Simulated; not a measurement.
## As, A15: geometry optimisation

Theory: DFT, PBEsol, plane waves (420 eV) with PAW, scalar-relativistic. (PAW data from PBE, frozen cores regenerated.)

k-point mesh 5×5×5, Fermi-Dirac smearing 0.1 eV, no spin polarisation. Cell and atoms relax.

Starting structure:

```cif
data_structure
_symmetry_space_group_name_H-M 'P 1'
_symmetry_Int_Tables_number 1
_cell_length_a 5.2705
_cell_length_b 5.2705
_cell_length_c 5.2705
_cell_angle_alpha 90.000
_cell_angle_beta 90.000
_cell_angle_gamma 90.000
_cell_volume 146.41
loop_
_atom_site_label
_atom_site_type_symbol
_atom_site_fract_x
_atom_site_fract_y
_atom_site_fract_z
_atom_site_occupancy
As1 As 0.00000 0.00000 0.00000 1
As2 As 0.50000 0.50000 0.50000 1
As3 As 0.25000 0.00000 0.50000 1
As4 As 0.75000 0.00000 0.50000 1
As5 As 0.50000 0.25000 0.00000 1
As6 As 0.50000 0.75000 0.00000 1
As7 As 0.00000 0.50000 0.25000 1
As8 As 0.00000 0.50000 0.75000 1
```

Problem. What cell does the relaxation end in?

Solution. Pm-3n with a = 5.314 Å; 18.76 Å³ per atom against 18.30 at the start (2.5 %).

Problem. How much energy does the relaxation gain?

Solution. 3.1 meV per atom.

Path of the relaxation (the plane waves are chosen anew near the end, which can shift the energy a little):

| step | E − E(final) (meV/atom) | V (Å³/atom) | P (GPa) | max force (eV/Å) |
| --- | --- | --- | --- | --- |
| 0 | 3.15 | 18.301 | 2.26 | 0.000 |
| 1 | 0.09 | 18.775 | -0.09 | 0.000 |
| 2 | 0.09 | 18.757 | 0.00 | 0.000 |
| 3 | 0.00 | 18.757 | 0.00 | 0.000 |

Cost: the PBEsol relaxation behind this (8 atoms in its input) needed 11 s on 4 threads of Arm Neoverse V1, with a peak memory of 0.57 GiB. The command was `dft run input.yaml --threads 4 --pin off --max-ram 8192MiB --backend cpu --events-out ev --progress --plain --runs-dir out`. The host was shared, and the program was a development build.
